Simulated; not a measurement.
Which starts lead to the lowest GeBr4 cell?

The calculation used an electronic-structure code, DFT PBE, scalar-relativistic, plane waves, PAW. The screen uses 420 eV, coarse Γ-centred meshes (up to 0.6 Å⁻¹ on the start cell), Gaussian smearing of 0.15 eV, tolerances of 0.08 eV/Å and 0.8 GPa and 16 steps at most, with the symmetry of each start kept. No spin polarisation. Energies are free energies per atom, good to about 0.1 eV/atom between metallic cells, end volumes are rough, and groups of ends are read at 0.1 Å.

The candidates are structure types from databases with the species swapped, cells proposed by chemical analogy and random cells on Wyckoff sites, with guessed sizes.

| # | made from | sites | V start (Å³/atom) |
| --- | --- | --- | --- |
| 1 | TaTe4 cell (P4/mcc) | Ge 2a; Br 8m | 30.8 |
| 2 | Hg4Pt cell (Im-3m) | Ge 2a; Br 8c | 29.8 |
| 3 | random sites (C2/c) | Ge 4a; Br 4d, 4c, 8f | 37.4 |
| 4 | random sites (R-3m) | Ge 3b; Br 9e, 3a | 32.2 |
| 5 | random sites (P6/mmm) | Ge 1b; Br 3g, 1a | 38.7 |
| 6 | ScAg4 cell (I4/m) | Ge 2a; Br 8h | 27.5 |
| 7 | Sn4Pd cell (Ccce) | Ge 4b; Br 16i | 29.0 |
| 8 | random sites (I4/mmm) | Ge 2a; Br 8h | 36.7 |
| 9 | proposed by analogy (P6_3mc) | Ge 2b; Br 2b, 6c | 29.8 |
| 10 | random sites (P4mm) | Ge 1a; Br 4e | 31.1 |
| 11 | random sites (I4/mmm) | Ge 4d; Br 16l | 37.5 |
| 12 | proposed by analogy (P-43m) | Ge 1a; Br 4e | 29.8 |
| 13 | random sites (Cmmm) | Ge 4g; Br 16r | 34.0 |
| 14 | random sites (I4/mmm) | Ge 2b; Br 4c, 4e | 32.4 |
| 15 | Fe4N cell (Pm-3m) | Ge 1b; Br 3c, 1a | 27.9 |
| 16 | random sites (Pm) | Ge 1a; Br 1b, 2c, 1b | 30.1 |
| 17 | proposed by analogy (P-42_1c) | Ge 2a; Br 8e | 29.8 |
| 18 | SbPb4 cell (R-3m) | Ge 3a; Br 6c, 6c | 31.5 |
| 19 | proposed by analogy (I-43m) | Ge 2a; Br 8c | 29.8 |
| 20 | random sites (P2/c) | Ge 2f; Br 2b, 4g, 2c | 30.8 |
| 21 | random sites (R-3m) | Ge 3b, 3a; Br 9d, 6c, 9e | 32.6 |
| 22 | random sites (R-3m) | Ge 3b; Br 6c, 6c | 31.2 |
| 23 | LaAl4 cell (Immm) | Ge 2a; Br 4i, 4j | 35.4 |
| 24 | random sites (P4mm) | Ge 1b; Br 4f | 31.1 |
| 25 | OsO4 cell (C2) | Ge 2a; Br 4c, 4c | 41.7 |
| 26 | random sites (P3m1) | Ge 1a; Br 1a, 1c, 1c, 1b | 38.1 |
| 27 | random sites (P-43m) | Ge 1b; Br 4e | 35.9 |
| 28 | Mn4N cell (Pm-3m) | Ge 1a; Br 1b, 3c | 29.2 |
| 29 | random sites (P2_12_12) | Ge 2a; Br 4c, 4c | 31.8 |
| 30 | random sites (P3m1) | Ge 1b; Br 3d, 1c | 30.7 |
| 31 | random sites (I4mm) | Ge 2a; Br 4b, 4b | 31.9 |
| 32 | random sites (P3m1) | Ge 1b; Br 1a, 1b, 1c, 1b | 36.1 |
| 33 | random sites (Cmmm) | Ge 2b, 2d; Br 4j, 8n, 4e | 35.7 |
| 34 | NbTe4 cell (P4cc) | Ge 2a; Br 8d | 29.8 |

Problem. What does the screen give?

Solution. The lowest end has space group C2 (No. 5) and 43.2 Å³/atom; only candidate 25 reaches it. The lowest start before relaxing, candidate 25, is that one. 5 other ends lie within 0.1 eV/atom of it, so the top isn't resolved yet.

| # | E start (eV/atom) | E end (eV/atom) | end group | V end (Å³/atom) | finished | same end as |
| --- | --- | --- | --- | --- | --- | --- |
| 25 | 0.05 | 0.00 | C2 | 43.2 | yes | - |
| 9 | 0.11 | 0.01 | P6_3mc | 41.6 | yes | - |
| 17 | 0.15 | 0.01 | P-42_1c | 41.6 | yes | - |
| 27 | 0.05 | 0.01 | P-43m | 44.9 | yes | - |
| 19 | 0.19 | 0.01 | I-43m | 42.2 | yes | - |
| 12 | 0.13 | 0.02 | P-43m | 42.1 | yes | 27 |
| 29 | 1.33 | 0.03 | P2_12_12 | 40.8 | stopped early | - |
| 7 | 0.65 | 0.24 | Ccce | 33.9 | yes | - |
| 20 | 1.42 | 0.38 | P2/c | 42.0 | yes | - |
| 10 | 8.17 | 0.40 | P4/mmm | 54.3 | yes | - |
| 14 | 0.70 | 0.40 | I4/mmm | 32.8 | yes | - |
| 8 | 2.76 | 0.40 | I4/mmm | 49.0 | yes | - |
| 16 | 2.79 | 0.42 | Pm | 43.7 | stopped early | - |
| 31 | 3.05 | 0.46 | I4/mmm | 31.4 | yes | - |
| 32 | 1.35 | 0.46 | P6/mmm | 37.1 | yes | - |
| 13 | 3.67 | 0.54 | Cmmm | 41.6 | yes | - |
| 34 | 0.59 | 0.56 | P4cc | 32.0 | yes | - |
| 1 | 0.59 | 0.58 | P4/mcc | 31.5 | yes | - |
| 22 | 1.67 | 0.58 | R-3m | 38.4 | yes | - |
| 4 | 0.82 | 0.59 | R-3m | 30.9 | yes | - |
| 24 | 4.22 | 0.59 | P4mm | 51.6 | stopped early | - |
| 11 | 2.32 | 0.59 | P4/mmm | 40.5 | yes | - |
| 30 | 4.60 | 0.60 | P3m1 | 35.7 | yes | - |
| 18 | 1.13 | 0.60 | R-3m | 32.6 | yes | - |
| 26 | 1.03 | 0.61 | P3m1 | 33.0 | yes | - |
| 15 | 0.63 | 0.61 | Pm-3m | 29.7 | yes | - |
| 2 | 0.62 | 0.62 | Im-3m | 30.6 | yes | - |
| 5 | 0.65 | 0.64 | P6/mmm | 36.7 | yes | - |
| 23 | 1.45 | 0.66 | Immm | 34.4 | yes | - |
| 6 | 0.90 | 0.69 | I4/m | 27.1 | yes | - |
| 21 | 1.46 | 0.75 | R-3m | 40.3 | yes | - |
| 33 | 1.98 | 0.78 | Cmmm | 42.0 | yes | - |
| 28 | 0.86 | 0.85 | Pm-3m | 30.7 | yes | - |
| 3 | 1.37 | 1.05 | C2/c | 33.1 | yes | - |

Energies count from the lowest end; groups are read at 0.1 Å. Cells stopped early, at the step cap or the time limit, are upper bounds. Ends are matched loosely, so a merged end can be a slightly distorted copy, and ends listed apart can be strained forms of one structure.

Weakly bound directions are ill-defined at this level, which has no dispersion term (C2, P6_3mc, P-42_1c, P-43m), and this can change margins and order among such cells. The runs shown took about 27 CPU minutes on Intel(R) Xeon(R) Processor @ 2.70GHz, a shared host. Some structure types and database cells were kept out of the candidates from the start, so a known form may be missing.
